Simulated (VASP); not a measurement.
Crystal: AlGaO3.

```
Ga Al O
1.0
    -2.44476    4.23444    0.00000
    -4.88951    0.00000    0.00000
    -2.44476    1.41148    4.44896
Ga Al O
2 2 6
Direct
  0.35210 0.35210 0.94371
  0.14790 0.14790 0.55629
  0.85210 0.85210 0.44371
  0.64790 0.64790 0.05629
  0.25000 0.55615 0.25000
  0.44385 0.05615 0.75000
  0.55615 0.94385 0.25000
  0.94385 0.25000 0.25000
  0.05615 0.75000 0.75000
  0.75000 0.44385 0.75000
```

The cell comes from a database or a generator and needn't be the stable form of this composition.

| Property | Result |
| --- | --- |
| Program | VASP 6.6.1 |
| Task | relaxation of cell and atoms |
| Functional | PBEsol |
| Potentials or basis | VASP PAW PBE potentials, release 64 (Ga_d, Al, O) |
| Cutoff | 600 eV |
| k mesh | 2 × 2 × 2 |
| Occupations | gaussian, width 0.02 eV |
| Spin | no spin polarisation |

At the start: pressure -1.1 GPa; volume 9.21 Å³/atom.

Question: Where does the relaxation end?

Answer: Over 9 steps the energy falls by 22.9 meV/atom and the volume is 9.12 Å³/atom (-1.0 %); space group R32 (No. 155, to 0.05 Å).

Step by step:
| step | energy change (eV) | largest force (eV/Å) | pressure (GPa) | volume (Å³) |
| --- | --- | --- | --- | --- |
| 1 | 0.0000 | 1.2900 | -1.06 | 92.11 |
| 2 | -0.2217 | 0.1558 | -0.04 | 91.30 |
| 3 | -0.2232 | 0.1644 | -0.21 | 91.36 |
| 4 | -0.2278 | 0.0894 | 0.19 | 91.19 |
| 5 | -0.2283 | 0.1029 | 0.37 | 91.11 |
| 6 | -0.2291 | 0.0204 | -0.31 | 91.35 |
| 7 | -0.2292 | 0.0206 | -0.10 | 91.29 |
| 8 | -0.2292 | 0.0214 | -0.11 | 91.30 |
| 9 | -0.2293 | 0.0080 | 0.06 | 91.23 |

Final structure:
```yaml
crystal:
  lattice:
    - [-2.44600, 4.23659, 0.00000]
    - [-4.89199, 0.00000, 0.00000]
    - [-2.44600, 1.41220, 4.40189]
  atoms:
    - { symbol: Ga, position: [0.35474, 0.35474, 0.93579] }
    - { symbol: Ga, position: [0.14526, 0.14526, 0.56421] }
    - { symbol: Al, position: [0.85324, 0.85324, 0.44029] }
    - { symbol: Al, position: [0.64676, 0.64676, 0.05971] }
    - { symbol: O, position: [0.25000, 0.56660, 0.25000] }
    - { symbol: O, position: [0.45583, 0.04417, 0.75000] }
    - { symbol: O, position: [0.56660, 0.93340, 0.25000] }
    - { symbol: O, position: [0.93340, 0.25000, 0.25000] }
    - { symbol: O, position: [0.04417, 0.75000, 0.75000] }
    - { symbol: O, position: [0.75000, 0.45583, 0.75000] }
```

Caveat: the k mesh is coarse (spacing up to 0.78 Å⁻¹), so the values aren't converged; the PAW data sets were made with another functional, which shifts forces and pressure a little.

Cost: the PBEsol cell relaxation behind this (10 atoms in its input) took 69 s (wall time) on 4 MPI ranks of AMD EPYC 7R13 (Zen 3). Launch command: `mpirun -np 4 vasp_std > vasp.out`. The host was shared, so the time is rough.
